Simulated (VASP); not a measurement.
# Bi, density of states: which settings are enough?

Bi, Im-3m (no. 229), 1 atom in the cell. PBE; PAW potentials Bi_d (PBE set). VASP 6.6.1.

Wanted: density of states by 0.5 eV bins within 4 %; centre of the states within 12 eV below the valence top within 0.01 eV; states at the Fermi level within 4 %.

What the run is for: density of states.

Centre of the states within 12 eV below the valence top: counted from the Fermi level.

POSCAR:
```
Bi
1.0
   -1.9814305318      1.9814305318      1.9814305318
    1.9814305318     -1.9814305318      1.9814305318
    1.9814305318      1.9814305318     -1.9814305318
Bi
1
Direct
    0.0000000000      0.0000000000      0.0000000000
```

The series start from Plane-wave cutoff (eV): 280; k-point mesh: 13 × 13 × 13; Energy points (NEDOS): 2001; Occupations for the DOS: ISMEAR=-5; Electronic threshold (eV): 1e-6; Precision mode (PREC): Accurate. Each series keeps the choices made before it, and each single choice may use up half of a tolerance. Times cover all steps of a run.

## Plane-wave cutoff (eV)

| Plane-wave cutoff (eV) | Density of states by 0.5 eV bins, largest deviation against the largest value | Centre of the states within 12 eV below the valence top (eV) | States at the Fermi level (states/eV/atom) | Time (s) |
|---|---|---|---|---|
| 200 | 0.29 % | -5.317 | 0.6618 | 7.8 |
| 240 | 0.083 % | -5.319 | 0.6617 | 12 |
| 280 | 0.11 % | -5.320 | 0.6617 | 17 |
| 320 | 0.064 % | -5.319 | 0.6617 | 18 |
| 390 | 0.0092 % | -5.319 | 0.6616 | 19 |
| 490 (reference) | 0 % | -5.319 | 0.6616 | 32 |

## k-point mesh

| k-point mesh | Density of states by 0.5 eV bins, largest deviation against the largest value | Centre of the states within 12 eV below the valence top (eV) | States at the Fermi level (states/eV/atom) | Time (s) |
|---|---|---|---|---|
| 5 × 5 × 5 | 29 % | -5.340 | 0.8102 | 4.7 |
| 7 × 7 × 7 | 51 % | -5.352 | 0.7801 | 5.5 |
| 9 × 9 × 9 | 31 % | -5.334 | 0.6592 | 6.4 |
| 11 × 11 × 11 | 23 % | -5.331 | 0.6866 | 6.5 |
| 13 × 13 × 13 | 15 % | -5.317 | 0.6618 | 7.8 |
| 15 × 15 × 15 | 13 % | -5.316 | 0.672 | 10 |
| 19 × 19 × 19 | 6.6 % | -5.325 | 0.6654 | 14 |
| 23 × 23 × 23 | 2.3 % | -5.319 | 0.6627 | 24 |
| 29 × 29 × 29 (reference) | 0 % | -5.317 | 0.6715 | 56 |

## Energy points (NEDOS)

| Energy points (NEDOS) | Density of states by 0.5 eV bins, largest deviation against the largest value | Centre of the states within 12 eV below the valence top (eV) | States at the Fermi level (states/eV/atom) |
|---|---|---|---|
| 301 | 0.69 % | -5.394 | 0.6695 |
| 501 | 0.28 % | -5.351 | 0.6675 |
| 1001 | 0.14 % | -5.327 | 0.6701 |
| 2001 | 0.16 % | -5.317 | 0.6715 |
| 4001 (reference) | 0 % | -5.319 | 0.6708 |

## Occupations for the DOS

| Occupations for the DOS | Density of states by 0.5 eV bins, largest deviation against the largest value | Centre of the states within 12 eV below the valence top (eV) | States at the Fermi level (states/eV/atom) | Time (s) |
|---|---|---|---|---|
| ISMEAR=-5 | 0 % | -5.317 | 0.6715 | 56 |
| ISMEAR=-4 | 0 % | -5.317 | 0.6715 | 34 |
| ISMEAR=0 SIGMA=0.05 | 7.6 % | -5.328 | 0.8489 | 20 |
| ISMEAR=0 SIGMA=0.1 | 6.9 % | -5.328 | 0.7792 | 19 |
| ISMEAR=-15 SIGMA=0.025 | 0.053 % | -5.317 | 0.6715 | 46 |
| ISMEAR=1 SIGMA=0.1 | 7.8 % | -5.330 | 0.8586 | 19 |

## Electronic threshold (eV)

| Electronic threshold (eV) | Density of states by 0.5 eV bins, largest deviation against the largest value | Centre of the states within 12 eV below the valence top (eV) | States at the Fermi level (states/eV/atom) | Time (s) |
|---|---|---|---|---|
| 0.001 | 0.053 % | -5.317 | 0.6711 | 32 |
| 0.0001 | 0.021 % | -5.317 | 0.6716 | 31 |
| 1e-5 | 0.021 % | -5.317 | 0.6716 | 32 |
| 1e-6 (reference) | 0 % | -5.317 | 0.6715 | 34 |

## Precision mode (PREC)

| Precision mode (PREC) | Density of states by 0.5 eV bins, largest deviation against the largest value | Centre of the states within 12 eV below the valence top (eV) | States at the Fermi level (states/eV/atom) | Time (s) |
|---|---|---|---|---|
| Normal | 0.084 % | -5.317 | 0.6711 | 28 |
| Accurate (reference) | 0 % | -5.317 | 0.6711 | 32 |

## Question

The rows run from the loosest to the tightest (no order: occupations for the DOS). For each series: choose the loosest value from which every tighter one stays within half of the tolerance; where there is no order, keep the first row unless others stay within half of the tolerance and take at least 30 % less time, and then take the fastest.

## Answer

- Plane-wave cutoff (eV): 200
- k-point mesh: 29 × 29 × 29, the tightest run, since the next looser one is off by more than half of the tolerance (convergence isn't shown beyond it)
- Energy points (NEDOS): 2001
- Occupations for the DOS: ISMEAR=-4
- Electronic threshold (eV): 0.001
- Precision mode (PREC): Normal

## All choices together

| Input | Density of states by 0.5 eV bins, largest deviation against the largest value | Centre of the states within 12 eV below the valence top (eV) | States at the Fermi level (states/eV/atom) |
|---|---|---|---|
| the program's defaults in the DOS step but for cutoff and precision (naive) | 97 % | -5.721 | 1.959 |
| chosen settings | 0.4 % | -5.317 | 0.6711 |
| reference settings throughout | 0 % | -5.321 | 0.67 |

The chosen settings stay within the tolerance of the reference run, but the reference itself isn't shown to be converged in: k-point mesh.

## The input

INCAR.step1:
```
GGA = PE ; ISMEAR = 1
SIGMA = 0.1 ; LWAVE = False
LCHARG = True ; NBANDS = 22
PREC = Normal ; LASPH = True
LREAL = False ; ALGO = Normal
EDIFF = 0.001 ; NELM = 120
GGA_COMPAT = False ; ENCUT = 200
```

INCAR.step2, as INCAR.step1 but for:
```
- ISMEAR = 1
- SIGMA = 0.1
- LCHARG = True
+ ISMEAR = -4
+ LCHARG = False
+ NEDOS = 2001
+ LORBIT = 11
+ EMIN = -9.077
+ EMAX = 15.923
+ ICHARG = 11
```

KPOINTS.step1:
```
k-points
0
Gamma
  11 11 11
```

KPOINTS.step2:
```
Automatic mesh
0
Gamma
  29 29 29
  0 0 0
```

Commands (each step's output is kept before the next begins):
```
cat potpaw_PBE.64/Bi_d/POTCAR > POTCAR
cp INCAR.step1 INCAR
cp KPOINTS.step1 KPOINTS
mpirun -np 1 vasp_std > vasp.out
cp INCAR.step2 INCAR
cp KPOINTS.step2 KPOINTS
mpirun -np 1 vasp_std > vasp.out
```

Limits: Spin-orbit coupling is off, though it shifts bands of the heavy elements by a tenth of an eV or more; the window of 12 eV cuts through a band, so the centre of the states depends on that edge.

The chosen input took VASP 6.6.1 28 s on 1 core (Intel Xeon 6975P-C (Granite Rapids)), a shared host.

## An input that fails: tetrahedra on too few k points

VASP's message: IBZKPT: tetrahedron method fails for NKPT<4. NKPT = 1.

k mesh: 13 × 13 × 13 becomes 1 × 1 × 1.

Changes against the starting input:
```
(step 2)
- NELM = 120
+ NELM = 73
```
